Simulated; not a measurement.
**Levels of theory for ZrS2 (1T monolayer)**

All numbers come from a plane-wave code. The cell comes from a prototype generator: it can be a known phase or a hypothetical one. No magnetic order is allowed.

Structure: ZrS2 (1T monolayer), at its r2SCAN minimum. In-plane lattice: a = 3.693 Å, b = 3.693 Å, γ = 120.0°; thickness between the outer nuclei 2.87 Å. Zr is surrounded by 6 S at 2.57 Å; S is surrounded by 3 Zr at 2.57 Å.

Relaxed lattice by functional, symmetry kept:
```
functional   k mesh  a (Å)  thickness (Å)
       PBE    6×6×1  3.691           2.89
    r2SCAN  12×12×1  3.693           2.87
    PBEsol  12×12×1  3.634           2.90
       LDA  12×12×1  3.606           2.88
     HSE06    6×6×1  3.680           2.86
```

On this one geometry the levels give:
```
    level   k mesh  gap (eV)      kind  edges  least direct gap (eV)
      LDA  12×12×1      1.13  indirect  Γ → M                   1.58
      PBE  12×12×1      1.25  indirect  Γ → M                   1.70
  PBE+SOC  12×12×1      1.21  indirect  Γ → M                   1.65
   r2SCAN  12×12×1      1.59  indirect  Γ → M                   2.03
  r2SCANh    6×6×1      2.14  indirect  Γ → M                   2.62
    HSE06    6×6×1      2.08  indirect  Γ → M                   2.61
HSE06+SOC    6×6×1      2.03  indirect  Γ → M                   2.55
     PBE0    6×6×1      2.76  indirect  Γ → M                   3.29
  r2SCAN0    6×6×1      3.00  indirect  Γ → M                   3.53
```
PBE, PBE+SOC: smearing of 0.02 eV; the others have fixed occupations.
Wave cutoffs: 420 eV, 500 eV (r2SCAN, r2SCANh, r2SCAN0).

The HSE06 gap is indirect, 2.08 eV (Γ to M), below the direct gap of 2.61 eV at Γ. Spin-orbit coupling changes the PBE gap by -0.04 eV, to 1.21 eV. Spin-orbit coupling changes the HSE06 gap by -0.05 eV, to 2.03 eV.

r2SCAN covers 40 % of the step from PBE to HSE06. Spin-orbit coupling moves the least or the direct gap by up to 0.05 eV, so it is at the margin where a tenth of an eV counts. All these functionals give a gap of the same kind, indirect.

Only the levels marked +SOC include spin-orbit coupling.

The meshes of the hybrids are coarse, so their gaps aren't converged to the digits shown.

Time and hardware: 14 timed runs behind this (inputs of 3 atoms) needed 4.2 to 75 s of wall time each (median 8.2 s), on 2 threads of AMD EPYC 7R13 (Zen 3), plus one NVIDIA H100 GPU for 11 of the runs. Among them: LDA single point, 4.2 s on 2 threads; PBE band structure, 4.4 s on 2 threads; PBE relaxation, 6.7 s on one NVIDIA H100 GPU, with 2 threads; PBE0 single point, 25 s on one NVIDIA H100 GPU, with 2 threads; r2SCANh single point, 53 s on one NVIDIA H100 GPU, with 2 threads; HSE06 relaxation, 75 s on one NVIDIA H100 GPU, with 2 threads. The times give a sense of scale, and aren't a controlled comparison. The hosts were shared, so the times are rough. The program was a development build.
